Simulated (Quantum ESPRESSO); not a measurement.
# CrF2: single point with LDA+U

CrF2:

```
Cr F
1.0
     0.00000    2.55255    2.55255
     5.10510    2.55255    2.55255
     0.00000    2.55255   -2.55255
Cr F
2 4
Cartesian
  0.0000 0.0000 0.0000
  2.5526 2.5526 0.0000
  1.2763 1.2763 1.2763
  3.8288 3.8288 3.8288
  3.8288 3.8288 1.2763
  1.2763 3.8288 1.2763
```

Measurements of this composition are mostly on another form, of space group No. 14.

```json
{
  "Program": "Quantum ESPRESSO 7.5",
  "Task": "single point",
  "Functional": "LDA",
  "Potentials or basis": "GBRV 1.5 LDA",
  "Cutoff": "612 eV",
  "Density cutoff": "4898 eV",
  "k mesh": "3 × 3 × 3",
  "Occupations": "gaussian, width 0.05 eV",
  "Spin": "collinear spin, antiferromagnetic start",
  "Starting moments": "[4.0, 0.0, 0.0, -4.0, -0.0, -0.0] μB",
  "Fixed moment": "0 μB",
  "Hubbard terms": "Cr d U = 3 eV",
  "Hubbard projectors": "atomic",
  "Double": "5",
  "Magnetic state asked for": "afm_doubled",
  "Moments locked": "total",
  "Start of the occupations": "low_spin",
  "Form of the LDA correlation": "PZ81",
  "Formal shell electrons": "1 d4, 4 d4",
  "Mixing beta": "0.3",
  "Nosym": "yes",
  "SCF threshold": "1.5e-06 Ry",
  "Most SCF iterations": "100",
  "Mixing ndim": "12"
}
```

```
Net moment                                            : 0.00 μB per cell
Absolute moment                                       : 7.82 μB per cell
Site moments                                          : Cr +3.35, -3.35; F -0.00 μB
Valence electrons inside the program's atomic spheres : Cr 11.47; F 6.88
```

Eigenvalues of the final occupation matrices:
```
    site  spin  trace               eigenvalues
Cr1 1 3d     1   4.13  0.16 0.99 0.99 1.00 1.00
Cr1 1 3d     2   0.35  0.03 0.03 0.09 0.09 0.11
Cr2 4 3d     1   0.35  0.03 0.03 0.09 0.09 0.11
Cr2 4 3d     2   4.13  0.16 0.99 0.99 1.00 1.00
```

Run time: 69 s on 1 thread of Arm Neoverse V1, on a shared host, peak memory 0.29 GiB.

Caveat: the k mesh is coarse (spacing up to 0.71 Å⁻¹), so the values aren't converged; the total moment is fixed, so each spin has its own Fermi level. The state reached can hang on the start; a lower one may exist.
